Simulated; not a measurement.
HfSiO₄ on the sites of the anatase structure (relaxed group I-4m2), relaxed with r2SCAN in a plane-wave code: the symmetry is I-4m2 (No. 119, tetragonal); conventional cell a = 3.718 Å, c = 9.761 Å, 11.24 Å³ an atom. Si is surrounded by 6 O at 1.73–1.88 Å; Hf is surrounded by 6 O at 1.99–2.16 Å; O is surrounded by 2 Si at 1.88 Å and 1 Hf at 2.16 Å; O is surrounded by 1 Si at 1.73 Å and 2 Hf at 1.99 Å. The primitive cell holds 6 atoms in 67.45 Å³. The calculation is spin-unpolarised, and the structure need not be a phase that has been made.

Computed values: HSE06 (6×6×6) gives a least gap of 5.56 eV, with the direct gap within 0.05 eV of it. PBEsol's static dielectric constant, on its own cell and averaged over directions, is 18.1.

(1) What is the density?

(2) At what wavelength does absorption set in by HSE06, excitons left aside?

(3) As a gate dielectric 5 nm thick, what equivalent oxide thickness and capacitance would it have, with 3.9 for amorphous SiO₂?

## Answers

(1) The cell holds 1 Si, 1 Hf, 4 O: M = 1×28.085 + 1×178.490 + 4×15.999 = 270.57 u in V = 67.45 Å³. ρ = 1.66054 × M/V = 1.66054 × 270.57/67.45 = 6.661 g/cm³, for the static r2SCAN lattice.

(2) λ = 1239.84 eV nm/E: 223 nm for the least gap. That lies in the ultraviolet, so by this gap the crystal is transparent to visible light.

(3) EOT = t × 3.9/κ = 5 × 3.9/18.1 = 1.08 nm; C/A = ε₀κ/t = 8.854 × 18.1/5 = 32.1 fF/µm². This takes the ideal crystal's mean κ, without interface layers; the tensor is anisotropic (9.0, 22.6, 22.6), so an oriented film differs.

Spin-orbit coupling is left out, which matters wherever the heavy atoms make up the band edges.

Wall time of the runs: PBE band structure (6 atoms), 9 s; PBEsol relaxation (6 atoms), 34 s; PBE relaxation (6 atoms), 53 s; r2SCAN relaxation (6 atoms), 55 s; HSE06 single point (6 atoms), 2.6 min; PBEsol phonon run, 6.6 min. They ran on 4 threads of Arm Neoverse V1. Launch command: `dft run input.yaml --threads 4 --pin off --max-ram 6451MiB --backend cpu --events-out ev --progress --plain --runs-dir out`. This isn't a like-for-like benchmark. The hosts were shared with other jobs. The program was a development build.
